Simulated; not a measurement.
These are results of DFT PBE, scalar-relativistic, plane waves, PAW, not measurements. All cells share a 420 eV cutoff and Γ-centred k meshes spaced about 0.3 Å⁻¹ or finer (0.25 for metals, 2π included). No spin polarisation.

All energies are static (0 K, no zero-point motion).

Two relaxed structures of Ga₂PtCl₄:

A.

```
CELL_PARAMETERS angstrom
6.98161 0.00000 0.00000
0.00000 6.98161 0.00000
0.00000 0.00000 4.01005
ATOMIC_POSITIONS crystal
Ga 0.50000 0.00000 0.50000
Ga 0.00000 0.50000 0.50000
Pt 0.00000 0.00000 0.00000
Cl 0.23464 0.23464 0.00000
Cl 0.76536 0.23464 0.00000
Cl 0.76536 0.76536 0.00000
Cl 0.23464 0.76536 0.00000
```

B.

```
CELL_PARAMETERS angstrom
-2.54309 2.54309 7.10364
2.54309 -2.54309 7.10364
2.54309 2.54309 -7.10364
ATOMIC_POSITIONS crystal
Ga 0.36671 0.36671 0.00000
Ga 0.63329 0.63329 0.00000
Pt 0.00000 0.00000 0.00000
Cl 0.00000 0.50000 0.50000
Cl 0.50000 0.00000 0.50000
Cl 0.16705 0.16705 0.00000
Cl 0.83295 0.83295 0.00000
```

Question: Which form is favoured at zero pressure, and by what margin per atom?

Answer: A is lower, by 125 meV/atom. A has space group P4/mmm (No. 123), 27.9 Å³/atom and a gap of 1.10 eV on its mesh; B has space group I4/mmm (No. 139), 26.3 Å³/atom and no gap. Counting Cl atoms around Ga and Pt (those within 1.25 times the shortest such distance or 1.15 times the sum of covalent radii; a plus sign parts nearer from farther groups; the shortest distance is added where it is long for a bond), A has Ga 8 from 3.2 Å, Pt 4 and B has Ga 1+4 from 2.8 Å, Pt 6. The lower one is the more open, so pressure narrows the difference. In A, around Ga lie 8 Cl at 3.18 Å (long contacts); Pt has 4 Cl at 2.32 Å; Cl has 1 Pt at 2.32 Å and 4 Ga at 3.18 Å. In B, around Ga lie 1 Cl at 2.84 Å and 4 Cl at 3.17 Å; Pt has 2 Cl at 2.37 Å and 4 Cl at 2.54 Å; Cl on a site of symmetry mmm is surrounded by 2 Pt at 2.54 Å and 4 Ga at 3.17 Å; 1 more site not described. Both come from trial cells of a structure search.

Weakly bound directions are ill-defined at this level, which has no dispersion term (P4/mmm, I4/mmm), and this can change margins and order among such cells. Spin–orbit coupling, which can matter for Pt, is left out. Kohn–Sham gaps at this level usually fall short of measured ones. Trial moments fell under 0.15 μB along the way in I4/mmm; another start might hold them. A has imaginary phonons (to 27i cm⁻¹), so it is a saddle point at this level. A kick in its own cell came back all the same. Other cells relaxed within their symmetry can be saddle points.

Wall times, where recorded: PBE single point (2 runs, 7 atoms), 13 s each on one thread; PBE cell relaxation (2 runs, 7 atoms), 20 to 32 s each on one thread; PBE phonon run, 1.9 min on 3 threads. They ran on AMD EPYC 9R45 (Zen 5). Launch command of the longest: `dft run input.yaml --threads 3 --pin off --max-ram 7680MiB --backend cpu --events-out ev --progress --plain --runs-dir out`. Each time covers all that its run computed. The hosts were shared with other jobs. The program was a development build.
